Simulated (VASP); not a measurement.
# Mo: energy along a vibration (SMASS = -2)

Mo, P4/nmm (no. 129), 2 atoms in the cell. PBE, energy along a line of displacements; PAW potentials Mo_sv (PBE set).

Space group without the displacement: Im-3m (no. 229); Mode: mode at H; Step along the mode (Å): 0.01.

## Input

INCAR:
```
GGA      = PE             # functional
PREC     = Accurate       # precision mode
ENCUT    = 370            # plane-wave cutoff, eV
EDIFF    = 1E-8           # SCF threshold, eV
ALGO     = Normal         # electronic algorithm
LREAL    = False          # projectors in reciprocal space
LASPH    = True           # aspherical terms in the spheres
ISMEAR   = 1              # smearing method
SIGMA    = 0.15           # smearing width, eV
ISYM     = 0            
LWAVE    = False          # write WAVECAR
LCHARG   = False          # write CHGCAR
IBRION   = 0              # ionic algorithm
SMASS    = -2           
POTIM    = 1              # step
NSW      = 9              # ionic steps
NELMIN   = 4            
IWAVPR   = 11           
KPAR     = 2             
```

KPOINTS:
```
Automatic mesh
0
Gamma
  12 12 12
  0 0 0
```

POSCAR:
```
Mo
1.0
    3.1676179438      0.0000000000      0.0000000000
    0.0000000000      3.1676179438      0.0000000000
    0.0000000000      0.0000000000      3.1676179438
Mo
2
Direct
   -0.0063138928      0.0000000000      0.0000000000
    0.5063138928      0.5000000000      0.5000000000

    0.0050000000   0.0000000000   0.0000000000
   -0.0050000000   0.0000000000   0.0000000000
```

Commands:
```
cat potpaw_PBE.64/Mo_sv/POTCAR > POTCAR
mpirun -np 2 vasp_std > vasp.out
```

## Result

- Harmonic frequency (THz, negative if unstable): 4.07
- Force constant (eV/Å²): 3.25
- Cubic term (eV/Å³): 0.0
- Quartic term (eV/Å⁴): 155

Energy along the mode:

| Displacement (Å) | Energy (meV) |
|---|---|
| -0.040 | 2.991 |
| -0.030 | 1.587 |
| -0.020 | 0.666 |
| -0.010 | 0.160 |
| 0.000 | 0.000 |
| 0.010 | 0.160 |
| 0.020 | 0.666 |
| 0.030 | 1.587 |
| 0.040 | 2.991 |

OSZICAR:
```
N       E                     dE             d eps       ncg     rms          rms(c)
DAV:   1     0.214436060458E+03    0.21444E+03   -0.14563E+04 31578   0.126E+03
DAV:   2    -0.174462543937E+02   -0.23188E+03   -0.22761E+03 35046   0.414E+02
DAV:   3    -0.231387397804E+02   -0.56925E+01   -0.55093E+01 40362   0.575E+01
DAV:   4    -0.232064216697E+02   -0.67682E-01   -0.67207E-01 35908   0.485E+00
DAV:   5    -0.232069837436E+02   -0.56207E-03   -0.56161E-03 35562   0.453E-01    0.199E+01
DAV:   6    -0.220254411137E+02    0.11815E+01   -0.26573E+00 32438   0.151E+01    0.526E+00
DAV:   7    -0.218714364626E+02    0.15400E+00   -0.55481E-01 34678   0.611E+00    0.134E+00
DAV:   8    -0.218640701805E+02    0.73663E-02   -0.12666E-02 38178   0.110E+00    0.316E-01
DAV:   9    -0.218642447168E+02   -0.17454E-03   -0.30923E-04 41604   0.200E-01    0.110E-01
DAV:  10    -0.218642712071E+02   -0.26490E-04   -0.63362E-05 37920   0.736E-02    0.275E-02
DAV:  11    -0.218642670319E+02    0.41752E-05   -0.36876E-05 33776   0.544E-02    0.336E-03
DAV:  12    -0.218642671798E+02   -0.14793E-06   -0.63658E-07 33192   0.816E-03    0.152E-03
[... left out ...]
[... last step whole ...]
       N       E                     dE             d eps       ncg     rms          rms(c)
DAV:   1    -0.218633018103E+02    0.23692E-02   -0.33945E-01 31264   0.687E+00    0.780E-02
DAV:   2    -0.218642645244E+02   -0.96271E-03   -0.97023E-03 35032   0.982E-01    0.374E-02
DAV:   3    -0.218642647973E+02   -0.27291E-06   -0.72220E-05 38896   0.843E-02    0.186E-02
DAV:   4    -0.218642665173E+02   -0.17200E-05   -0.82376E-06 33982   0.351E-02    0.501E-03
DAV:   5    -0.218642667992E+02   -0.28185E-06   -0.51050E-07 36626   0.731E-03    0.220E-03
DAV:   6    -0.218642668439E+02   -0.44671E-07   -0.14201E-07 36202   0.424E-03    0.890E-04
DAV:   7    -0.218642668339E+02    0.99326E-08   -0.64754E-08 25004   0.230E-03
      9 T=  1923. E= -.21615680E+02 F= -.21864267E+02 E0= -.21864820E+02  EK= 0.24859E+00 SP= 0.00E+00 SK= 0.00E+00
```

Limits: NELMIN = 4 forces that many electronic steps, so a loose EDIFF looks better here than it is.

VASP 6.6.1 took 469 s on 2 cores (Intel Xeon Platinum 8259CL @ 2.50GHz (Skylake/Cascade Lake)), a shared host.
